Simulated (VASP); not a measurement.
# CdS: gap at finite temperature by one special displaced supercell

CdS, P6_3mc (no. 186), 4 atoms in the cell. LDA, special (one-shot) thermal displacements in a supercell; PAW potentials Cd, S (LDA set).

Variation: as recommended; Supercell: 2 × 2 × 1.

## Input

INCAR.step1:
```
SYSTEM = CdS
PREC = Accurate
ENCUT = 320
EDIFF = 1E-8
LREAL = .False.
LASPH = .True.
LWAVE = .False.
LCHARG = .False.
ALGO = Normal
NELM = 100
ISMEAR = 0
SIGMA = 0.01
EFERMI = MIDGAP
GGA = CA
IBRION = 2
ISIF = 3
NSW = 60
EDIFFG = -0.001
```

INCAR.step2:
```
SYSTEM = CdS
PREC = Accurate
ENCUT = 320
EDIFF = 1E-6
LREAL = .False.
LASPH = .True.
LWAVE = .False.
LCHARG = .False.
ALGO = Normal
NELM = 100
ISMEAR = 0
SIGMA = 0.01
EFERMI = MIDGAP
GGA = CA
IBRION = 6
NFREE = 2
POTIM = 0.015
NSW = 1
PHON_LMC = .True.
PHON_NSTRUCT = 0
PHON_NTLIST = 5
PHON_TLIST = 0.0 150.0 300.0 450.0 600.0
KPAR = 2
```

INCAR.step3:
```
SYSTEM = CdS
PREC = Normal
ENCUT = 320
EDIFF = 1E-6
LREAL = Auto
LASPH = .True.
LWAVE = .False.
LCHARG = .False.
ALGO = Normal
NELM = 100
ISMEAR = 0
SIGMA = 0.01
EFERMI = MIDGAP
GGA = CA
NCORE = 2
NBANDS = 96
```

KPOINTS.step1:
```
k-points
0
Gamma
  8 8 5
```

KPOINTS.step2:
```
Automatic mesh
0
Gamma
  2 2 2
  0 0 0
```

POSCAR.step1:
```
CdS
1.0
    4.1500000000      0.0000000000      0.0000000000
   -2.0750000000      3.5940054257      0.0000000000
    0.0000000000      0.0000000000      6.7370000000
Cd S
2 2
Direct
    0.6666666667      0.3333333333      0.5000000000
    0.3333333333      0.6666666667      0.0000000000
    0.6666666667      0.3333333333      0.8750000000
    0.3333333333      0.6666666667      0.3750000000
```

POSCAR.step2:
```
Cd S
 1.0000000000000000
     8.1596145368702739    0.0000000000000000    0.0000000000000000
    -4.0798072684351370    7.0664334740081616    0.0000000000000000
     0.0000000000000000    0.0000000000000000    6.6494450625994075
 Cd  S
   8   8
Direct
  0.3333333333500015  0.1666666666499985  0.4994980322042096
  0.3333333333500016  0.6666666666499987  0.4994980322042096
  0.8333333333500014  0.1666666666499985  0.4994980322042096
  0.8333333333500014  0.6666666666499987  0.4994980322042096
  0.1666666666499984  0.3333333333500015  0.9994980322042094
  0.1666666666499984  0.8333333333500016  0.9994980322042094
  0.6666666666499985  0.3333333333500015  0.9994980322042094
  0.6666666666499984  0.8333333333500016  0.9994980322042094
  0.3333333333500015  0.1666666666499985  0.8755019677957905
  0.3333333333500016  0.6666666666499987  0.8755019677957905
  0.8333333333500014  0.1666666666499985  0.8755019677957905
  0.8333333333500014  0.6666666666499987  0.8755019677957905
  0.1666666666499984  0.3333333333500015  0.3755019677957904
  0.1666666666499984  0.8333333333500016  0.3755019677957904
  0.6666666666499985  0.3333333333500015  0.3755019677957904
  0.6666666666499984  0.8333333333500016  0.3755019677957904
```

Commands (each step's output is kept before the next begins; the step before writes the POSCAR.T files):
```
cat potpaw_LDA.64/Cd/POTCAR potpaw_LDA.64/S/POTCAR > POTCAR
cp INCAR.step1 INCAR
cp KPOINTS.step1 KPOINTS
cp POSCAR.step1 POSCAR
mpirun -np 8 vasp_std > vasp.out
cp CONTCAR POSCAR
cp INCAR.step2 INCAR
cp KPOINTS.step2 KPOINTS
cp POSCAR.step2 POSCAR
mpirun -np 8 vasp_std > vasp.out
cp INCAR.step3 INCAR
mpirun -np 8 vasp_std > vasp.out
cp POSCAR.T=0. POSCAR
mpirun -np 8 vasp_std > vasp.out
cp POSCAR.T=150. POSCAR
mpirun -np 8 vasp_std > vasp.out
cp POSCAR.T=300. POSCAR
mpirun -np 8 vasp_std > vasp.out
cp POSCAR.T=450. POSCAR
mpirun -np 8 vasp_std > vasp.out
cp POSCAR.T=600. POSCAR
mpirun -np 8 vasp_std > vasp.out
```

## Result

- Zero-point change of the gap (meV): 1
- Gap with the atoms at rest (eV): 1.030
- Atoms: 16

Gap at the supercell's Gamma point:

| T (K) | averaged edges (eV) | extreme levels (eV) | change (meV) |
|---|---|---|---|
| 0 | 1.031 | 1.029 | 0.6 |
| 150 | 1.031 | 1.024 | 0.4 |
| 300 | 1.027 | 1.016 | -3.0 |
| 450 | 1.023 | 1.009 | -7.8 |
| 600 | 1.016 | 1.000 | -13.9 |

Limits: The shift is that of supercells of 16 atoms and isn't converged in their size; the gap is that between states which the supercell folds onto Gamma, and can miss the true band edges; runs without spin-orbit coupling miss its shifts and splittings of the bands, which are large with heavy elements; in this polar crystal the coupling to long waves, often the larger part of the shift, is missing.

VASP 6.6.1 took 632 s on 8 cores (AMD EPYC 7R43 (Zen 3)), a shared host.
